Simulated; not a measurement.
# Phonon-limited resistivity of ZnAu in the L11 ordering, part 2 of 4

How good a conductor is ZnAu in the L11 ordering when only phonons scatter, and how much computing does the answer need?

DFT PBEsol, scalar-relativistic, plane waves, PAW.

So far. Step 2 (Relaxing cell and atoms): The largest force is now zero by symmetry and the largest stress component 0.012 GPa. The relaxed cell has a = 2.886, c = 12.971 Å (conventional setting).

The structure was built from a prototype and need not be the compound's stable phase.

## Step 3: Relaxing tightly for phonons

No force is left; the cell is relaxed once more with another smearing and tight thresholds.

input.yaml

```yaml
crystal:
  lattice:
    - [3.8568089444, 1.8160396428, 1.8160396428]
    - [1.8160396428, 3.8568089444, 1.8160396428]
    - [1.8160396428, 1.8160396428, 3.8568089444]
  atoms:
    - { symbol: Au, position: [0.0, 0.0, 0.0] }
    - { symbol: Zn, position: [0.5, 0.5, 0.5] }
kpoints:
  mp_grid: { grid: [12, 12, 12] }
hamiltonian:
  xc: pbesol
scf:
  occupations: { method: methfessel_paxton, width: 0.2 }
output:
  forces: true
  stress: true
  eigenvalues: true
relax:
  adjacent_minimum: "off"
  f_tol: 0.001
  max_steps: 60
  cell: { stress_tol: 0.01 }
```

The run is started by

```
$ dft run input.yaml --threads 4 --pin off --max-ram 8192MiB --backend cpu --events-out ev --progress --plain --runs-dir out
```

Numbers of over 12 decimals in the logs are rounded to 6 here.

The program printed:

```text
[the first part of the log is left out]
  E_xc         = -363.330484
  E_vxc        = -328.523969  (∫ρ·V_xc dr)
  E_paw        = -11354.526088  (= ΣΔE_a)
  E_vpaw       = -756.391637  (= ΣTr[D̂ρ^β])
  E_aug_tail   = 0.000983  (compensation charges beyond the density's cutoff)
  E_ewald      = -4085.638652
  E_core_change = 1.106834  (= ΣΔE_core)
  E_smearing   = -0.001037  (= −TS)
  E_closure    = -0.000000  (closes the sum)
  Σ components = -16288.288395   (vs F -16288.288395, Δ=0.00e0)
[...]
--- Stress (GPa, compression-positive) ---
        0.001380       0.001840       0.001840
        0.001840       0.001380       0.001840
        0.001840       0.001840       0.001380
  P = ⅓ Tr σ = 0.0014 GPa (0.014 kbar)
--- Band table (eV; the first three rows and the last of 189) ---
[...]
--- Relaxed structure (4 steps of the walk, 3 accepted, 1 SCFs on fresh bases) ---
[...]
cell:  # Å, volume = 31.1886 Å³
    - [3.857498, 1.817145, 1.817145]
    - [1.817145, 3.857498, 1.817145]
    - [1.817145, 1.817145, 3.857498]
  atoms:
    - { symbol: Au, position: [0, 0, 0] }
    - { symbol: Zn, position: [0.500000, 0.500000, 0.500000] }
```

It took 8.8 s on 4 threads of Arm Neoverse V1, shared host; peak memory 0.43 GiB; 33 s of CPU time.

Little changed from the start: no atom moved by 0.005 Å and no cell edge by 0.1 %.

Numbers from this step:

* pressure: 0.001380 GPa

The largest force is now zero by symmetry and the largest stress component 0.0018 GPa, small enough for phonons.

## Step 4: Lattice stability: q 2×2×2, k 6×6×6

Before any scattering is computed, the phonons show whether the structure is a minimum.

input.yaml

```yaml
crystal:
  lattice:
    - [3.8574979639, 1.8171454186, 1.8171454186]
    - [1.8171454186, 3.8574979639, 1.8171454186]
    - [1.8171454186, 1.8171454186, 3.8574979639]
  atoms:
    - { symbol: Au, position: [0.0, 0.0, 0.0] }
    - { symbol: Zn, position: [0.5, 0.5, 0.5] }
kpoints:
  mp_grid: { grid: [6, 6, 6] }
hamiltonian:
  xc: pbesol
scf:
  occupations: { method: methfessel_paxton, width: 0.2 }
output:
  eigenvalues: true
phonons:
  method: dfpt
  qmesh: [2, 2, 2]
  temperatures: { t_max: 1000, t_step: 50 }
  qpath:
    path:
      - [[0.0, 0.0, 0.0], [0.5, 0.5, 0.5], [0.80860937, 0.19139063, 0.5]]
      - [[0.5, -0.19139063, 0.19139063], [0.5, 0.0, 0.0], [0.0, 0.0, 0.0], [0.34569532, -0.34569532, 0.0]]
      - [[0.65430468, 0.0, 0.34569532], [0.5, 0.0, 0.5], [0.0, 0.0, 0.0]]
    npoints: 10
```

The program printed:

```text
[...]
Crystal: 2 atoms, lattice volume = 31.189 Å³
Basis set: ecut = 420 eV, 615 PW (Γ), exchange–correlation on 64×64×64 points (8 copies of the dense FFT grid, shifted against one another)
Bands: 20, of which v1, the nominal top of the filled ones, is band 16 counted from 1 (15 counted from 0)
Symmetry: 12 space group operations
k-points: 32 of 216
[...]
SCF iter   1: F=—  HF=-16288.280887 eV  |F-HF|=—  |Δ(HF+E_count)|=         —  Δρ=5.28e-3  dr2=4.91e-3  ethr=1.77e-3  ⟨swp⟩=4.8  Hψ=2618  notcnv=0
[...]
SCF iter   8: F=-16288.280340 eV  HF=-16288.280340 eV  |F-HF|=1.82e-12  |Δ(HF+E_count)|=  1.82e-12  S|Δr|=    0.00e0  Δρ=1.03e-7  dr2=1.11e-12  ethr=1.00e-12  ⟨swp⟩=5.6  Hψ=2850  notcnv=0
SCF 1 converged in 8 iterations: F = -16288.280340 eV  dr2 = 1.11e-12
[...]
phonons: the bands overlap, so this run is a metal and interpolates without the dipole-dipole term. If the crystal is really an insulator or semiconductor, its LO-TO splitting is missing
NSCF: frozen V_eff on 32 k-points
[...]
DFPT response loops at q = (0, 0, 0) (fractional): preconditioner auto → Kerker (q_TF=auto, 2.726 Å⁻¹) (partly filled bands, converged f_vac=0.000); β = 1.00, the filter's whole step (`scf.mixing.beta` (0.50) is not read by the response loops under this deck's `scf.mixing.preconditioner`; to damp them name `kerker` or `kerker_dos`, under which they read `scf.mixing.beta`, and type it under 1.00, their step now; both keys bind the ground state too); Broyden in place of MSR1
[...]
SCF converged after 8 iterations
Stability not checked: this state was not tested for a lower state beside it, because cold or Methfessel-Paxton smearing, or corrected tetrahedra, fill the levels in a way that the test cannot read (fill_not_monotonic; see scf.lower_state_search)
Free energy (F): -16288.280340 eV
[...]
Internal energy: -16288.279186 eV  (E = F + TS)
E sigma→0 (E₀):  -16288.280052 eV
Entropy (-TS):   -0.001154 eV (-0.577 meV/atom)
Fermi energy:    16.950759 eV
[...]
--- Band table (eV; the first three rows and the last of 32) ---
  k-point 0: bands = [... 12 lower, 11.9674, 13.3752, 13.3752, 15.2011, 19.1263, 30.5826, 30.5871, 30.5871]
  k-point 1: bands = [... 12 lower, 12.1752, 12.4659, 13.1902, 16.7655, 19.7133, 26.2390, 29.4345, 30.4780]
  k-point 2: bands = [... 12 lower, 12.6260, 12.8103, 13.6591, 18.1864, 20.6267, 22.4526, 25.8537, 28.0247]
  k-point 31: bands = [... 12 lower, 11.8154, 11.8154, 13.1956, 13.1956, 26.9166, 29.0183, 30.9278, 32.2424]
--- Phonons (Γ-DFPT): 2 representative perturbations + reference (Σ response iterations 6) ---
  ASR residual: 1.099e-4 → 0.000e0 eV/Å²; symmetrization residual: 4.399e-6 eV/Å²
  ASR residual per site (eV/Å²): 1.10e-4 4.93e-6
  Γ frequencies (cm⁻¹): 0.00 0.00 0.00 90.95 90.95 190.06
--- Phonons (arbitrary-q DFPT): 4 irreducible q on the 2×2×2 mesh ---
  q = [0.0000, 0.0000, 0.0000] (star 1, of the zone-centre solve; hermiticity 2.78e-6, symmetrization 1.26e-12): -0.00 -0.00 0.00 90.95 90.95 190.06
  q = [0.0000, 0.0000, -0.5000] (star 3, 4 solved perturbations in 360 linear systems a pass and spin channel, the states on 112 of 216 k-point pairs; hermiticity 4.13e-7, symmetrization 1.14e-8): 57.53 67.19 94.71 140.30 145.19 158.59
[...]
q = [-0.5000, -0.5000, -0.5000] (star 1, 2 solved perturbations on 68 of 216 k-point pairs; hermiticity 1.80e-8, symmetrization 5.59e-9): 45.54 45.54 80.18 80.18 94.73 188.81
  sum rule: each row above includes the acoustic sum rule's correction from the zone centre's row sums; it moved no ω² by more than (0.55 cm⁻¹)²
  mesh force constants: q→R imaginary residual 2.15e-17; ASR residual 1.099e-4 → 0.000e0 eV/Å²; symmetrization residual 2.665e-15 eV/Å²
  interpolated dispersion: 73 rows × 6 modes
  density of states and harmonic sums: on the 26×26×26 q-mesh, interpolated from the force constants of a 2×2×2 supercell (no non-analytic term)
  largest difference from the sums on the solved wave vectors: F 8.35e-2 eV, S 1.16e-4 and C_V 3.23e-5 eV/K
  zero-point energy: 0.038759 eV/cell   skipped modes (ω ≤ 0): 3   left out of the sums: 2.84e-5 of the cell's modes: C_V's classical limit lies that fraction below 3 k_B per atom; for a crystal, a wire or a layer, F and S can be off by more, and a phonons.interpolated_qmesh denser along its periods is the remedy for the sampling
```

It took 25 s on 4 threads; peak memory 0.59 GiB.

This step gave:

```yaml
zero_point_energy: 0.03876 eV/cell
share_of_imaginary_modes_in_the_plain_interpolation_between_solved_wavevectors: 0
highest_frequency_solved_or_plainly_interpolated: 190.1 cm⁻¹
debye_temperature_second_moment: 211 K
```

Solved on the 2×2×2 mesh alone; all other wavevectors are interpolated. Phonon branches along the path, in cm⁻¹:

```tsv
point	branch 1	branch 2	branch 3	branch 4	branch 5	branch 6
Γ	0	0	0	91	91	190
halfway	30	30	67	87	87	190
T	46	46	80	80	95	189
halfway	52	73	82	105	130	180
H2	37	99	110	123	142	170
jump to H0	37	99	110	123	142	170
halfway	45	84	113	135	138	161
L	58	67	95	140	145	159
halfway	40	50	91	101	120	175
Γ	0	0	0	91	91	190
halfway	30	65	100	114	121	171
S0	37	99	108	130	137	169
jump to S2	37	99	108	130	137	169
halfway	36	80	106	113	150	179
F	36	62	104	108	154	183
halfway	35	43	97	102	120	178
Γ	0	0	0	91	91	190
```

The phonon branches as a text plot (rows in cm⁻¹; labels by their first letter):

```
    186 |*********                  ******            ***     ***
    178 |         *****           **      **        **   *****
    170 |              **        *          *     **
    162 |                ********            *****
    154 |                                            ****
    147 |             **     **                    **    **
    139 |           **  ********                ***
    131 |          *     **    ***           *** **        *
    123 |         *    **       * *         *****  *        *
    115 |        *   ** ***      * *       **  * *  *
    107 |       *  **      **       *     *  **   * ******** *
     99 |      *  *   ****   *    *  *   * **     **     **** **
     91 |**  **  *  ***   *   *************     **           ****
     83 |  ******  * *     *       *           *    *
     75 |       *****       *             *  **      *        *
     67 |  *     *           ***    *       *
     59 |       *            ** **                    ****
     51 |      * ****      **  ** *      * *              **   *
     44 | *  ****    **   *      *** *    *                 *
     36 |   *          ***         **        *****************
     28 |  *                        *   ** **                ** *
     20 | *                          **   *                    *
     12 |*                            * **                      *
      4 |*                             **
         Γ    T        H|H    L        Γ         S|S   F        Γ
```

Lowest modes at the softest wavevector of the mesh. The modes at q = (0.000, 0.500, 0.500) (shares of kinetic energy by element, %):

```tsv
mode	frequency (cm⁻¹)	Au %	Zn %
1	36.2	84	16
2	62.2	78	22
3	104.0	22	78
4	108.0	57	43
5	154.4	16	84
6	183.3	43	57
```

Displacements in mode 1 (36.2 cm⁻¹), the largest set to 1, in the home cell:
```
Au1  0.78  0.78  0.78
Zn2 -1.00  0.13  0.13
```

Displacements in mode 6 (183.3 cm⁻¹), the largest set to 1, in the home cell:
```
Au1  0.63 -0.27 -0.27
Zn2  0.46  1.00  1.00
```

Among the solved wavevectors the lowest mode, translations apart, is 36.2 cm⁻¹, so these are real on this k mesh.

(Continued in part 3 of 4.)

[Logs are printed without paths, hosts, clocks, repeated set-up lines and the standing remarks that a program may print on its own settings, such as how far it seeks lower states.]

[Hosts, paths, dates, database ids (printed as entryN), source tags and the programs' standing remarks are cut or masked in the printed files.]
